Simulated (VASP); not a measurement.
# FePt: Hubbard U by linear response

FePt, P4/mmm (no. 123), 8 atoms in the cell. PBE, linear-response Hubbard U; PAW potentials Fe, Pt (PBE set).

Shifted element: Fe; Shifted shell (l): 2; Cell repeated: 2 × 2 × 1; Shifts (eV): -0.2, 0.2; Shifts on single spins too: yes.

## Input

INCAR.step1:
```
PREC = Accurate
ENCUT = 450
EDIFF = 1E-7
NELM = 200
ALGO = Normal
ISMEAR = 1
SIGMA = 0.1
LREAL = F
LASPH = T
LMAXMIX = 4
LORBIT = 11
LWAVE = T
LCHARG = T
GGA = PE
ISPIN = 2
MAGMOM = 3.5 3.5 3.5 3.5 0 0 0 0
AMIX = 0.2
BMIX = 1E-4
AMIX_MAG = 0.8
BMIX_MAG = 1E-4
```

INCAR.step2, as INCAR.step1 but for:
```
- LWAVE = T
- LCHARG = T
+ LWAVE = F
+ LCHARG = F
+ LDAU = T
+ LDAUTYPE = 3
+ LDAUL = 2 -1 -1
+ LDAUU = -0.2 0 0
+ LDAUJ = -0.2 0 0
+ LDAUPRINT = 1
+ ISTART = 1
+ ICHARG = 11
```

INCAR.step3, as INCAR.step2 but for:
```
- ICHARG = 11
+ ICHARG = 1
```

INCAR.step4, as INCAR.step3 but for:
```
- LDAUU = -0.2 0 0
- LDAUJ = -0.2 0 0
- ICHARG = 1
+ LDAUU = 0.2 0 0
+ LDAUJ = 0.2 0 0
+ ICHARG = 11
```

INCAR.step5, as INCAR.step4 but for:
```
- ICHARG = 11
+ ICHARG = 1
```

INCAR.step6, as INCAR.step5 but for:
```
- LDAUU = 0.2 0 0
- LDAUJ = 0.2 0 0
- ICHARG = 1
+ LDAUU = -0.2 0 0
+ LDAUJ = 0 0 0
+ ICHARG = 11
```

INCAR.step7, as INCAR.step6 but for:
```
- ICHARG = 11
+ ICHARG = 1
```

INCAR.step8, as INCAR.step7 but for:
```
- LDAUU = -0.2 0 0
- ICHARG = 1
+ LDAUU = 0.2 0 0
+ ICHARG = 11
```

INCAR.step9, as INCAR.step8 but for:
```
- ICHARG = 11
+ ICHARG = 1
```

INCAR.step10, as INCAR.step9 but for:
```
- LDAUU = 0.2 0 0
- LDAUJ = 0 0 0
- ICHARG = 1
+ LDAUU = 0 0 0
+ LDAUJ = -0.2 0 0
+ ICHARG = 11
```

INCAR.step11, as INCAR.step10 but for:
```
- ICHARG = 11
+ ICHARG = 1
```

INCAR.step12, as INCAR.step11 but for:
```
- LDAUJ = -0.2 0 0
- ICHARG = 1
+ LDAUJ = 0.2 0 0
+ ICHARG = 11
```

INCAR.step13, as INCAR.step12 but for:
```
- ICHARG = 11
+ ICHARG = 1
```

KPOINTS:
```
k-points
0
Gamma
  5 5 7
```

POSCAR:
```
FePt
1.0
    5.4470000000      0.0000000000      0.0000000000
    0.0000000000      5.4470000000      0.0000000000
    0.0000000000      0.0000000000      3.7200000000
Fe Fe Pt
1 3 4
Direct
    0.0000000000      0.0000000000      0.0000000000
    0.0000000000      0.5000000000      0.0000000000
    0.5000000000      0.0000000000      0.0000000000
    0.5000000000      0.5000000000      0.0000000000
    0.2500000000      0.2500000000      0.5000000000
    0.2500000000      0.7500000000      0.5000000000
    0.7500000000      0.2500000000      0.5000000000
    0.7500000000      0.7500000000      0.5000000000
```

Commands (each step's output is kept before the next begins):
```
cat potpaw_PBE.64/Fe/POTCAR potpaw_PBE.64/Fe/POTCAR potpaw_PBE.64/Pt/POTCAR > POTCAR
cp INCAR.step1 INCAR
mpirun -np 4 vasp_std > vasp.out
cp CHGCAR CHGCAR.0
cp WAVECAR WAVECAR.0
cp INCAR.step2 INCAR
mpirun -np 4 vasp_std > vasp.out
cp CHGCAR.0 CHGCAR
cp WAVECAR.0 WAVECAR
cp INCAR.step3 INCAR
mpirun -np 4 vasp_std > vasp.out
cp CHGCAR.0 CHGCAR
cp WAVECAR.0 WAVECAR
cp INCAR.step4 INCAR
mpirun -np 4 vasp_std > vasp.out
cp CHGCAR.0 CHGCAR
cp WAVECAR.0 WAVECAR
cp INCAR.step5 INCAR
mpirun -np 4 vasp_std > vasp.out
cp CHGCAR.0 CHGCAR
cp WAVECAR.0 WAVECAR
cp INCAR.step6 INCAR
mpirun -np 4 vasp_std > vasp.out
cp CHGCAR.0 CHGCAR
cp WAVECAR.0 WAVECAR
cp INCAR.step7 INCAR
mpirun -np 4 vasp_std > vasp.out
cp CHGCAR.0 CHGCAR
cp WAVECAR.0 WAVECAR
cp INCAR.step8 INCAR
mpirun -np 4 vasp_std > vasp.out
cp CHGCAR.0 CHGCAR
cp WAVECAR.0 WAVECAR
cp INCAR.step9 INCAR
mpirun -np 4 vasp_std > vasp.out
cp CHGCAR.0 CHGCAR
cp WAVECAR.0 WAVECAR
cp INCAR.step10 INCAR
mpirun -np 4 vasp_std > vasp.out
cp CHGCAR.0 CHGCAR
cp WAVECAR.0 WAVECAR
cp INCAR.step11 INCAR
mpirun -np 4 vasp_std > vasp.out
cp CHGCAR.0 CHGCAR
cp WAVECAR.0 WAVECAR
cp INCAR.step12 INCAR
mpirun -np 4 vasp_std > vasp.out
cp CHGCAR.0 CHGCAR
cp WAVECAR.0 WAVECAR
cp INCAR.step13 INCAR
mpirun -np 4 vasp_std > vasp.out
```

## Result

- U (eV): 4.4
- U from spin-resolved response (eV): 4.5
- J from spin-resolved response (eV): 0.5
- Bare response (electrons/eV): 1.020
- Relaxed response (electrons/eV): 0.185

Electrons in the shifted shell, density kept fixed:

| Shift (eV) | Electrons |
|---|---|
| -0.20 | 5.930 |
| 0.00 | 6.124 |
| 0.20 | 6.338 |

Electrons in the shifted shell, density relaxed:

| Shift (eV) | Electrons |
|---|---|
| -0.20 | 6.088 |
| 0.00 | 6.124 |
| 0.20 | 6.162 |

Limits: The slopes are limited by the printed digits (0.001 electrons) and by how far each density was converged; images of the shifted atom lie 3.7 Å apart, and larger cells weren't run.

VASP 6.6.1 took 732 s on 4 cores (Intel Xeon Platinum 8259CL @ 2.50GHz (Skylake/Cascade Lake)), a shared host.
